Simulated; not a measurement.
# Ga₂SbN₃: from a guess to a relaxed structure

The calculation used DFT PBE, scalar-relativistic, plane waves, PAW. Cutoff 420 eV, Gaussian smearing, Γ-centred meshes. Cell and atoms relax first on a coarse mesh, the cell is then made exact in the group found at 0.06 to 0.08 Å, and last on a converged mesh; the steps can't lower the symmetry of their start. No spin polarisation.

The guess for Ga₂SbN₃ was proposed by analogy with related compounds (P3m1, No. 156). Its size is a guess.

```cif
data_structure
_symmetry_space_group_name_H-M 'P3m1'
_symmetry_Int_Tables_number 156
_cell_length_a 3.3000
_cell_length_b 3.3000
_cell_length_c 9.9000
_cell_angle_alpha 90.000
_cell_angle_beta 90.000
_cell_angle_gamma 120.000
_cell_volume 93.37
loop_
_atom_site_label
_atom_site_type_symbol
_atom_site_symmetry_multiplicity
_atom_site_Wyckoff_symbol
_atom_site_fract_x
_atom_site_fract_y
_atom_site_fract_z
_atom_site_occupancy
Ga1 Ga 1 c 0.66667 0.33333 0.34000 1
Ga2 Ga 1 b 0.33333 0.66667 0.07000 1
Sb1 Sb 1 a 0.00000 0.00000 0.65000 1
N1 N 1 c 0.66667 0.33333 0.54000 1
N2 N 1 b 0.33333 0.66667 0.27000 1
N3 N 1 a 0.00000 0.00000 0.00000 1
```

Formation energies are uncorrected and refer to the elements' standard structures at the same level (N₂ as a molecule).

Task: Where does the relaxation end?

Result: The symmetry stays P3m1 (No. 156). The volume per atom shrinks by 10.0 %, from 15.6 to 14.0 Å³. The shortest distance goes from 1.98 Å (Ga–N) to 1.94 Å (Ga–N). Conventional cell: a = 3.252 Å, c = 9.174 Å. Ga on its first site is surrounded by 4 N at 1.95–2.05 Å; Ga on its second site is surrounded by 3 N at 1.94 Å and 1 N at 2.10 Å; Sb has 3 N at 2.21 Å; N on its first site is surrounded by 1 Ga at 2.05 Å and 3 Sb at 2.21 Å; N on its second site has 3 Ga at 1.95 Å and 1 Ga at 2.10 Å; 1 more site not described.

```xyz
6
Lattice="3.2525 0.0000 0.0000 -1.6262 2.8167 0.0000 0.0000 0.0000 9.1739" Properties=species:S:1:pos:R:3 pbc="T T T"
Ga    1.6262    0.9389    3.0199
Ga    0.0000    1.8778    0.3967
Sb    0.0000    0.0000    6.2377
N     1.6262    0.9389    5.0728
N     0.0000    1.8778    2.5004
N     0.0000    0.0000    9.1017
```

Task: Give its energy and gap.

Result:

- Energy over the elements: +0.11 eV/atom
- Gap on the 12×12×4 mesh of the 6-atom cell: 0 eV (a metal)

A positive value: parting into the elements would lower its energy.

The last run used Gaussian smearing of 0.10 eV. No dispersion correction is applied, so the spacing and binding between layers, chains or molecules are poorly described. These runs have no spin–orbit coupling, which can matter for Sb. Symmetry constrained the relaxation, so the result can be a saddle point. Another cell of the same search, in Cmc2_1, lies 71 meV/atom lower, so this cell isn't the stable form at this level.

Time and hardware: 3 of the runs behind this (PBE cell relaxation; inputs of 6 to 12 atoms) took 17 s to 3.5 min of wall time each, on one thread of Intel Xeon Platinum 8375C (Ice Lake). Launch command: `dft run input.yaml --threads 1 --pin off --max-ram 2560MiB --backend cpu --events-out ev --progress --plain --runs-dir out`. The hosts were shared, and the program was a development build.
